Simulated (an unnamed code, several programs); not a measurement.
Wurtzite CaSe (it has left that coordination), relaxed with r2SCAN in the unnamed code (plane waves, PAW): the symmetry is P6_3/mmc (No. 194, hexagonal); conventional cell a = 5.006 Å, c = 5.876 Å, 31.87 Å³ an atom. Ca is surrounded by 5 Se at 2.89–2.94 Å; Se is surrounded by 5 Ca at 2.89–2.94 Å. The cell was then scaled with its shape and fractional coordinates held, which makes it stiffer than a relaxed compression. All values are calculated for a non-magnetic cell, which may be hypothetical.

| V (Å³/atom) | E (meV/atom) |
| --- | --- |
| 29.962 | 16.07 |
| 31.875 | 0.00 |
| 32.831 | 3.48 |
| 33.787 | 13.21 |

Problem. Pass a cubic E = c₀ + c₁u + c₂u² + c₃u³, with u = V − 32.114 Å³, through these points.

Solution. c₀ = 0.23, c₁ = +1.878, c₂ = 3.857, c₃ = -0.2033 (meV and Å³).

Problem. Where is the minimum, and what bulk modulus follows?

Solution. dE/du = 0 at u = -0.239, so V₀ = 31.88 Å³. B = V₀ d²E/dV² = 31.88 × (2c₂ + 6c₃u) = 31.88 × 8.004 = 255 meV/Å³, and 1 meV/Å³ is 0.16022 GPa: 41 GPa. A third-order Birch-Murnaghan fit to all five points gives 31.87 Å³ and 41 GPa.

Problem. Predict the energy and the pressure at the withheld volume, 30.918 Å³.

Solution. With u = -1.196: E ≈ 3.85 meV and P = −dE/dV ≈ +1.32 GPa. The run gives 3.80 meV and, from its stress, +1.31 GPa.

Cost: 5 of the runs behind this (r2SCAN single point; inputs of 4 atoms) took 6 to 7.4 s of wall time each (median 6.1 s), on 2 threads of Arm Neoverse V1. Launch command: `dft run input.yaml --threads 2 --pin off --max-ram 2764MiB --backend cpu --events-out ev --progress --plain --runs-dir out`. The hosts were shared, and the unnamed code was a development build.
